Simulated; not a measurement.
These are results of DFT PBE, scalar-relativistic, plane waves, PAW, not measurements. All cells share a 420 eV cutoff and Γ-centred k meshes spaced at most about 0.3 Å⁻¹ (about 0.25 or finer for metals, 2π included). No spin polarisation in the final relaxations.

Temperature and zero-point effects are left out.

Two forms of NiP were relaxed alike.

A.

```cif
data_structure
_symmetry_space_group_name_H-M 'P6/mmm'
_symmetry_Int_Tables_number 191
_cell_length_a 2.5855
_cell_length_b 2.5855
_cell_length_c 4.4475
_cell_angle_alpha 90.000
_cell_angle_beta 90.000
_cell_angle_gamma 120.000
_cell_volume 25.75
loop_
_atom_site_label
_atom_site_type_symbol
_atom_site_symmetry_multiplicity
_atom_site_Wyckoff_symbol
_atom_site_fract_x
_atom_site_fract_y
_atom_site_fract_z
_atom_site_occupancy
Ni1 Ni 1 a 0.00000 0.00000 0.00000 1
P1 P 1 b 0.00000 0.00000 0.50000 1
```

B.

```cif
data_structure
_symmetry_space_group_name_H-M 'P4/mmm'
_symmetry_Int_Tables_number 123
_cell_length_a 2.7697
_cell_length_b 2.7697
_cell_length_c 3.1098
_cell_angle_alpha 90.000
_cell_angle_beta 90.000
_cell_angle_gamma 90.000
_cell_volume 23.86
loop_
_atom_site_label
_atom_site_type_symbol
_atom_site_symmetry_multiplicity
_atom_site_Wyckoff_symbol
_atom_site_fract_x
_atom_site_fract_y
_atom_site_fract_z
_atom_site_occupancy
Ni1 Ni 1 a 0.00000 0.00000 0.00000 1
P1 P 1 d 0.50000 0.50000 0.50000 1
```

Problem. Which would you expect to be lower, and how large is the difference?

Solution. B is lower, by 262 meV/atom. A has space group P6/mmm (No. 191), 12.9 Å³/atom and no gap on its mesh; B has the tetragonally distorted caesium chloride type, space group P4/mmm (No. 123), 11.9 Å³/atom and no gap. Counting P atoms around Ni (those within 1.25 times the shortest such distance or 1.15 times the sum of covalent radii), A has Ni 2 and B has Ni 8. The denser one is the lower, and pressure would at first widen the difference. In A, Ni is surrounded by 2 P at 2.22 Å and 6 Ni at 2.59 Å; P is surrounded by 2 Ni at 2.22 Å and 6 P at 2.59 Å. In B, Ni is surrounded by 8 P at 2.50 Å, 4 Ni at 2.77 Å and 2 Ni at 3.11 Å; P is surrounded by 8 Ni at 2.50 Å, 4 P at 2.77 Å and 2 P at 3.11 Å. Both come from invented guesses. A third cell relaxed alike, in P-6m2, lies 207 meV/atom below the lower of the two. The part of the Crystallography Open Database at hand lists NiP in space groups No. 36, 61; no cell shown has one of them.

Trial moments died out on the coarse mesh in P6/mmm and P4/mmm; another magnetic start might hold. Cells relaxed within their symmetry can be saddle points.

Wall-clock times with 2 atoms in the input, where recorded: PBE single point (2 runs), 4.9 to 6.9 s each; PBE cell relaxation (3 runs), 67 to 95 s each. They ran on one thread of Arm Neoverse V1. Launch command: `dft run input.yaml --threads 1 --pin off --max-ram 2560MiB --backend cpu --events-out ev --progress --plain --runs-dir out`. This isn't a like-for-like benchmark. The hosts were shared, and the program was a development build.
